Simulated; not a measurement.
Theory: DFT PBE, scalar-relativistic, plane waves, PAW. All cells share a 420 eV cutoff and Γ-centred k meshes spaced at most about 0.3 Å⁻¹ (about 0.25 or finer for metals, 2π included). No spin polarisation in the final relaxations.

All energies are static (0 K, no zero-point motion). All come from trial cells, and lower structures may exist.

Question: Order these relaxed structures of HfMgO by energy, lowest first, with the energy over the lowest of them.
A.

```cif
data_structure
_symmetry_space_group_name_H-M 'P4/mmm'
_symmetry_Int_Tables_number 123
_cell_length_a 3.1958
_cell_length_b 3.1958
_cell_length_c 4.3648
_cell_angle_alpha 90.000
_cell_angle_beta 90.000
_cell_angle_gamma 90.000
_cell_volume 44.58
loop_
_atom_site_label
_atom_site_type_symbol
_atom_site_symmetry_multiplicity
_atom_site_Wyckoff_symbol
_atom_site_fract_x
_atom_site_fract_y
_atom_site_fract_z
_atom_site_occupancy
Mg1 Mg 1 d 0.50000 0.50000 0.50000 1
Hf1 Hf 1 a 0.00000 0.00000 0.00000 1
O1 O 1 c 0.50000 0.50000 0.00000 1
```

B.

```cif
data_structure
_symmetry_space_group_name_H-M 'P4/nmm:1'
_symmetry_Int_Tables_number 129
_cell_length_a 3.0668
_cell_length_b 3.0668
_cell_length_c 10.2686
_cell_angle_alpha 90.000
_cell_angle_beta 90.000
_cell_angle_gamma 90.000
_cell_volume 96.58
loop_
_atom_site_label
_atom_site_type_symbol
_atom_site_symmetry_multiplicity
_atom_site_Wyckoff_symbol
_atom_site_fract_x
_atom_site_fract_y
_atom_site_fract_z
_atom_site_occupancy
Mg1 Mg 2 c 0.00000 0.50000 0.87612 1
Hf1 Hf 2 c 0.50000 0.00000 0.64135 1
O1 O 2 c 0.00000 0.50000 0.57864 1
```

C.

```cif
data_structure
_symmetry_space_group_name_H-M 'P-6m2'
_symmetry_Int_Tables_number 187
_cell_length_a 3.2231
_cell_length_b 3.2231
_cell_length_c 6.1890
_cell_angle_alpha 90.000
_cell_angle_beta 90.000
_cell_angle_gamma 120.000
_cell_volume 55.68
loop_
_atom_site_label
_atom_site_type_symbol
_atom_site_symmetry_multiplicity
_atom_site_Wyckoff_symbol
_atom_site_fract_x
_atom_site_fract_y
_atom_site_fract_z
_atom_site_occupancy
Mg1 Mg 1 f 0.66667 0.33333 0.50000 1
Hf1 Hf 1 a 0.00000 0.00000 0.00000 1
O1 O 1 d 0.33333 0.66667 0.50000 1
```

D.

```cif
data_structure
_symmetry_space_group_name_H-M 'P4mm'
_symmetry_Int_Tables_number 99
_cell_length_a 3.0938
_cell_length_b 3.0938
_cell_length_c 4.8683
_cell_angle_alpha 90.000
_cell_angle_beta 90.000
_cell_angle_gamma 90.000
_cell_volume 46.60
loop_
_atom_site_label
_atom_site_type_symbol
_atom_site_symmetry_multiplicity
_atom_site_Wyckoff_symbol
_atom_site_fract_x
_atom_site_fract_y
_atom_site_fract_z
_atom_site_occupancy
Mg1 Mg 1 b 0.50000 0.50000 0.49064 1
Hf1 Hf 1 a 0.00000 0.00000 0.93390 1
O1 O 1 b 0.50000 0.50000 0.05641 1
```

Answer: B (0 meV/atom), D (103 meV/atom), A (167 meV/atom), C (694 meV/atom). Forms: B P4/nmm; D P4mm; A P4/mmm; C P-6m2. Counting O atoms around Hf and Mg (those within 1.25 times the shortest such distance or 1.15 times the sum of covalent radii; the shortest distance is added where it is long for a bond): B has Hf 5, Mg 1 from 3.1 Å; D has Hf 4, Mg 1; A has Hf 4, Mg 2; C has Hf 6 from 3.6 Å, Mg 3.

These runs have no spin–orbit coupling, which can matter for Hf. Cells relaxed within their symmetry can be saddle points. Some structure types and database cells were kept out of the candidates from the start, so a known form may be missing.

Timing: 4 of the runs behind this (PBE cell relaxation; inputs of 3 to 6 atoms) took 1.7 to 4.8 min of wall time each, on one thread of Intel Xeon Platinum 8259CL (Skylake/Cascade Lake). Launch command: `dft run input.yaml --threads 1 --pin off --max-ram 2560MiB --backend cpu --events-out ev --progress --plain --runs-dir out`. The hosts were shared, so the times are rough. The program was a development build.
